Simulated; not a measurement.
An input (plane waves, PAW) for CsCl-type ZrRu that has something wrong with it:

```yaml
crystal:
  lattice:
    - [3.2703753261, 0.0, 0.0]
    - [0.0, 3.2703753261, 0.0]
    - [0.0, 0.0, 3.2703753261]
  atoms:
    - { symbol: Zr, position: [0.0, 0.0, 0.0] }
    - { symbol: Ru, position: [0.5, 0.5, 0.5] }
basis:
  ecutwfc: 420
  ecutrho_ratio: 4
kpoints:
  mp_grid: { grid: [10, 10, 10] }
hamiltonian:
  xc: pbe
scf:
  occupations: { method: gaussian, width: 0.05 }
  NELM: 400
  max_iter: 100
output:
  forces: true
  stress: true
```

Launched as:
```sh
dft run input.yaml --threads 2 --pin off --max-ram 2662MiB --backend cpu --events-out ev --progress --plain --runs-dir out
```

What is wrong with it?

A keyword of another program. Against the sound input: scf.NELM: 400 (the cap on iterations is only a precaution).

What the program printed:

```
Error: YAML parse error: error: line 18 column 3: unknown field `NELM`, expected one of max_iter, algorithm, n_extra_bands, self_checks, convergence, lower_state_search, omitted_lower_state_checks, lower_solution_reach, mixing, occupations, eigensolver, initial_density, exx
  --> <input>:18:3
   |
```

The input was refused before any iteration. It ran for 0.02 s on 2 threads of Arm Neoverse V1, on a shared host, peak memory 0.021 GiB. The run before the change (PBE, 420 eV, 10×10×10 mesh) gave:

```tsv
run	P (GPa)	gap on the mesh (eV)	cell moment (μB)	largest force component (eV/Å)
sound	0.0	metal	–	0.000
```

The start was a prototype's sites filled with these elements; the Crystallography Open Database holds the compound in this structure.
